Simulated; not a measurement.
## KGaGeH, a known structure type with other elements, at an estimated volume

```
Ge K Ga H
1.0
     2.14483    3.71495    0.00000
    -2.14483    3.71495    0.00000
     0.00000    0.00000    5.13592
Ge K Ga H
1 1 1 1
Direct
  0.33330 0.33340 0.44370
  0.00000 0.00000 0.00000
  0.66670 0.66660 0.54320
  0.66670 0.66660 0.87300
```

Single point with PBE, no spin polarisation. Cutoff 420 eV, PAW datasets, 9×9×7 Γ-centred k mesh, fermi-dirac filling (width 0.1 eV).

(1) Which atom feels the largest force, and which way?

(2) What happens at the Fermi level?

(3) What do density and ELF say about some of the short contacts?

(4) Is the cell too large or too small?

Origin: a known structure type with other elements, at an estimated volume, so it need not be a known compound.

## Answers

(1) The largest is on H4: 0.29 eV/Å, components (0.00, 0.00, -0.29). It makes 0° with the line to a nearest neighbour, Ga3 at 1.69 Å, pointing towards it.

(2) It is a metal, with about 3.2 states/eV a cell as the mean within 0.25 eV of the Fermi level, mostly Ge p (73 %).

(3) Ga–H at 1.69 Å: least valence density 0.59 e/Å³ and ELF 0.56 there. Ge–Ga at 2.53 Å: least valence density 0.40 e/Å³ and ELF 0.63 there. K–H at 2.56 Å: least valence density 0.09 e/Å³ and ELF 0.06 there. These are pseudo-fields; inside the PAW spheres they differ from the all-electron ones.

(4) The pressure is 1.9 GPa (compression positive), so with the atoms held at these fractions the cell would first expand.

Time and hardware: the run behind this (4 atoms in its input) took 36 s on one thread (processor not recorded). The program was a development build.
